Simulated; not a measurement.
All numbers below come from DFT PBE, scalar-relativistic, plane waves, PAW. Settings: cutoff 420 eV, Γ-centred meshes spaced at most about 0.3 Å⁻¹, and about 0.25 Å⁻¹ or finer for metals (2π included), Gaussian smearing. Cells run with spin keep no moment; the others have no spin polarisation.

Temperature and zero-point effects are left out.

Two forms of TiAl₅ were relaxed alike.

A.

Space group I4/mmm (No. 139). a = 6.589 Å, b = 6.589 Å, c = 5.481 Å, α = 90.00°, β = 90.00°, γ = 90.00°
```tsv
atom	site	symmetry	x	y	z
Ti	2b	4/mmm	0.0000	0.0000	0.5000
Al	8f	..2/m	0.2500	0.2500	0.2500
Al	2a	4/mmm	0.0000	0.0000	0.0000
```

B.

Space group F-43m (No. 216). a = 7.354 Å, b = 7.354 Å, c = 7.354 Å, α = 90.00°, β = 90.00°, γ = 90.00°
```tsv
atom	site	symmetry	x	y	z
Ti	4a	-43m	0.0000	0.0000	0.0000
Al	4d	-43m	0.2500	0.2500	0.7500
Al	16e	.3m	0.8749	0.3749	0.8749
```

Question: Which is lower in energy, and by how much?

Answer: A is lower, by 14 meV/atom. A has space group I4/mmm (No. 139), 19.8 Å³/atom and no gap on its mesh; B has space group F-43m (No. 216), 16.6 Å³/atom and no gap. Counting all near atoms (those within 1.25 times the shortest distance at each site; a plus sign parts nearer from farther groups; a slash parts the counts of unlike sites), A has Ti 10, Al 10/6+4 and B has Ti 16, Al 6+6/16. The lower one is the more open, so pressure narrows the difference. Both come from invented guesses. Shaken at random and relaxed again, B came back.

The k mesh leaves some 4 meV/atom of noise in the energy of each metallic cell. Cells without such a test can be saddle points.

The open form A wins by a small margin, which says more about the poor fit of B than about any merit of low density. B is an ordered Laves derivative of the AuBe₅ type, a packing that needs large and small atoms. Ti and Al are nearly equal in size, so the Al tetrahedral network is squeezed to contacts shorter than in fcc aluminium, while the Al on 4d sits in a cage meant for a larger atom. A resembles a bcc packing with empty columns along c. Its Ti has fewer neighbours, but the Ti–Al contacts are clearly shorter than in B, which probably strengthens Ti d–Al p hybridisation and offsets the lost coordination. Because the volumes differ so much for so small an energy gap, modest compression would probably reverse the order. Known Al-rich titanium aluminides are instead close-packed, fcc-derived orderings, so neither form is a likely ground state, and the comparison does not test either against separation into TiAl₃ and aluminium.
